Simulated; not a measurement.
## Is this LiAlH4 structure stable?

It was reached by relaxing an invented guess, and it needn't be the stable form of this composition.

Level of theory: DFT PBE, scalar-relativistic, plane waves, PAW. Cutoff 420 eV, Γ-centred 6×6×2 mesh (18-atom cell), Gaussian smearing of 0.02 eV, no spin polarisation.

```
Li Al H
1.0
     5.09866    0.00000    0.00000
    -2.54933    4.41557    0.00000
     0.00000    0.00000   11.31129
Li Al H
3 3 12
Direct
  0.67081 0.87500 0.00008
  0.12500 0.79581 0.66675
  0.20419 0.32919 0.33342
  0.12726 0.79012 0.16667
  0.20988 0.33714 0.83334
  0.66286 0.87274 0.50001
  0.36717 0.92625 0.05780
  0.38504 0.92160 0.54163
  0.80179 0.74147 0.12333
  0.76781 0.74280 0.61062
  0.53657 0.61496 0.87497
  0.55908 0.63283 0.39113
  0.97499 0.23219 0.94395
  0.93967 0.19821 0.45666
  0.07840 0.46343 0.20830
  0.25720 0.02501 0.27729
  0.25853 0.06033 0.79000
  0.07375 0.44092 0.72446
```

Formation energies are uncorrected and refer to the elements' standard structures at the same level (H₂ as a molecule).

Question: These tests were run: energy against the elements; phonons on a 2×2×1 q mesh. What do they show?

Answer:

```tsv
test	result
energy against the elements	−0.140 eV/atom
phonons on a 2×2×1 q mesh	no imaginary mode on the mesh
```

It fails none of these tests. Whether a mixture of other phases lies lower isn't tested here.

With hydrogen, zero-point motion can shift formation energies by some tens of meV/atom. The run for the phonons used a 6×6×2 k mesh.

Wall time of the runs, where recorded: PBE single point (18 atoms), 8.8 s; PBE cell relaxation (18 atoms), 37 s; PBE phonon run, 28 min. They ran on one thread of Arm Neoverse V1. Launch command: `dft run input.yaml --threads 1 --pin off --max-ram 2560MiB --backend cpu --events-out ev --progress --plain --runs-dir out`. Each time covers all that its run computed. The hosts were shared, so the times are rough. The program was a development build.
